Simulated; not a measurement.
A 6-atom cell of ZrTiO4 built on the anatase structure (relaxed group I-4m2): a single-point calculation (PBE0). The cell was relaxed beforehand with r2SCAN.

input.yaml:
```yaml
crystal:
  lattice:
    - [-1.9477157916, 1.9477157916, 5.0857033498]
    - [1.9477157916, -1.9477157916, 5.0857033498]
    - [1.9477157916, 1.9477157916, -5.0857033498]
  atoms:
    - { symbol: Ti, position: [0.0, 0.0, 0.0] }
    - { symbol: Zr, position: [0.75, 0.25, 0.5] }
    - { symbol: O, position: [0.9640387757, 0.4640387757, 0.5] }
    - { symbol: O, position: [0.1934728594, 0.1934728594, 0.0] }
    - { symbol: O, position: [0.5359612243, 0.0359612243, 0.5] }
    - { symbol: O, position: [0.8065271406, 0.8065271406, 0.0] }
kpoints:
  mp_grid: { grid: [6, 6, 6] }
  band_path:
    path:
      - [0.0, 0.0, 0.0]
      - [0.0, 0.0, 0.5]
      - [0.25, 0.25, 0.25]
      - [0.0, 0.5, 0.0]
      - [0.5, 0.5, -0.5]
      - [0.2866681612, 0.7133318388, -0.2866681612]
      - [-0.2866681612, 0.2866681612, 0.2866681612]
      - [-0.0733363223, 0.0733363223, 0.5]
      - [0.5, 0.5, -0.0733363223]
    npoints: 1
hamiltonian:
  xc: pbe0
scf:
  occupations: { method: fixed }
  n_extra_bands: 5
output:
  forces: true
  stress: true
  eigenvalues: true
  write_density: true
  write_potential: true
  elf: true
  volumetric_format: npy
```

Run as `dft run input.yaml --threads 4 --pin off --max-ram 6451MiB --backend cpu --events-out ev --progress --plain --runs-dir out`. Wall time 2.6 min on 4 threads of Arm Neoverse V2, with other jobs on the host, load about 0.5 per core; peak host memory 3.8 GiB.

Question: Predict the output.

Answer: The log, with set-up remarks and timings taken out:
```
Pseudopotential: Ti, paw, valence charge 12, recommended cutoff 420 eV (normal)
Pseudopotential: Zr, paw, valence charge 12, recommended cutoff 420 eV (normal)
Pseudopotential: O, paw, valence charge 6, recommended cutoff 420 eV (normal)
Functional definition: PBE0
Crystal: 6 atoms, lattice volume = 77.172 Å³
Basis set: ecut = 420 eV, 1549 PW (Γ)
Bands: 29, of which v1, the nominal top of the filled ones, is band 24 counted from 1 (23 counted from 0)
Symmetry: 8 space group operations
Space group: I-4m2 (ITA 119)
k-points: 30 of 216 (time reversal used)
preconditioner: auto → none  [insulator: Δε(μ)=5.333 eV  ℏωp=26.1 eV]
hybrid outer 1: dexx = +5.908e-2 eV, tail = 1.22e-4 eV
hybrid outer 2: dexx = +4.023e-6 eV, tail = 4.18e-8 eV, Δε = 3.81e-3 eV, ΔF = 1.16e-2 eV/Å
hybrid outer 3: dexx = +2.366e-9 eV, tail = 1.60e-9 eV, Δε = 1.32e-4 eV, ΔF = 1.15e-4 eV/Å
Free energy (F): -8964.236332 eV
Fermi energy:    6.036839 eV
--- Forces (eV/Å), atoms counted from 1 ---
  atom   1  Ti      0.00000      0.00000      0.00000
  atom   2  Zr      0.00000      0.00000      0.00000
  atom   3  O       0.00000      0.00000    -0.11704
  atom   4  O       0.00000      0.00000    -0.13769
  atom   5  O       0.00000      0.00000      0.11704
  atom   6  O       0.00000      0.00000      0.13769
--- Stress (GPa, compression-positive) ---
       -2.063500       0.000000       0.000000
        0.000000      -2.063500       0.000000
        0.000000       0.000000      -2.647396
  P = ⅓ Tr σ = -2.2581 GPa (-22.581 kbar)
```
Only the leading digits can be foreseen; the rest is this run's record.

bands.tsv, columns around the gap (it counts bands from 0):
```tsv
# k_distance	band_19	band_20	band_21	band_22	band_23	band_24	band_25	band_26	band_27
# fermi_ev = 6.036839
# [0, 0, 0] at k_distance = 0.000000
# [0, 0, 0.5] at k_distance = 1.140537
# [0.25, 0.25, 0.25] at k_distance = 1.449402
# [0, 0.5, 0] at k_distance = 2.255883
# [0.5, 0.5, -0.5] at k_distance = 3.119486
# [0.2866681612, 0.7133318388, -0.2866681612] at k_distance = 3.807678
# [-0.2866681612, 0.2866681612, 0.2866681612] at k_distance = 4.469161
# [-0.0733363223, 0.0733363223, 0.5] at k_distance = 5.157354
# [0.5, 0.5, -0.0733363223] at k_distance = 5.818837
# levels_relative_to = fermi_ev
0.000	-1.125	-1.125	-1.113	-0.484	-0.484	4.485	6.040	6.040	6.492
1.141	-2.520	-2.285	-2.271	-0.660	0.000	5.745	6.065	6.497	7.246
1.449	-2.924	-2.102	-1.452	-1.073	-0.062	5.870	5.953	6.669	6.820
2.256	-2.077	-1.868	-1.148	-0.958	-0.873	5.668	5.949	6.112	6.872
3.119	-1.350	-1.350	-1.246	-0.220	-0.220	4.586	6.018	6.018	6.341
3.808	-1.876	-1.498	-1.264	-0.920	-0.912	5.650	5.902	6.068	6.925
4.469	-1.876	-1.498	-1.264	-0.920	-0.912	5.650	5.902	6.068	6.925
5.157	-2.812	-2.197	-1.957	-0.667	-0.039	5.697	6.005	6.473	7.242
5.819	-2.812	-2.197	-1.957	-0.667	-0.039	5.697	6.005	6.473	7.242
```
In order the rows are Γ, X, P, N, M, S, S₀, R, G.

Planar averages along the third cell vector, from rho_z.tsv and v_z.tsv (valence density with its augmentation; electrostatic potential energy of an electron, of which only differences have a meaning):
```tsv
z (Å)	ρ (e/Å³)	v_es (eV)
0.00	0.903	3.17
0.29	0.854	3.46
0.43	0.797	3.80
0.72	0.640	4.72
1.01	0.482	5.77
1.16	0.426	6.27
1.45	0.382	6.72
1.74	0.431	5.77
2.02	0.545	4.26
2.17	0.612	3.51
2.46	0.730	2.18
2.75	0.798	1.41
2.89	0.806	1.31
3.18	0.772	1.71
3.47	0.676	2.80
3.61	0.612	3.51
3.90	0.482	5.02
4.19	0.396	6.39
4.48	0.392	6.65
4.63	0.426	6.27
4.92	0.556	5.24
5.21	0.723	4.23
5.35	0.797	3.80
5.64	0.891	3.24
```

The PBE0 gap is indirect, 4.48 eV (X to Γ), below the direct gap of 4.81 eV at M. The gap is the least over the mesh and the extra points. The mean pressure at these positions is -2.3 GPa, compression counted positive. The stress of a hybrid is loosely converged here. The largest force is 0.14 eV/Å.

Spin-unpolarised throughout. Whether this structure exists isn't addressed.
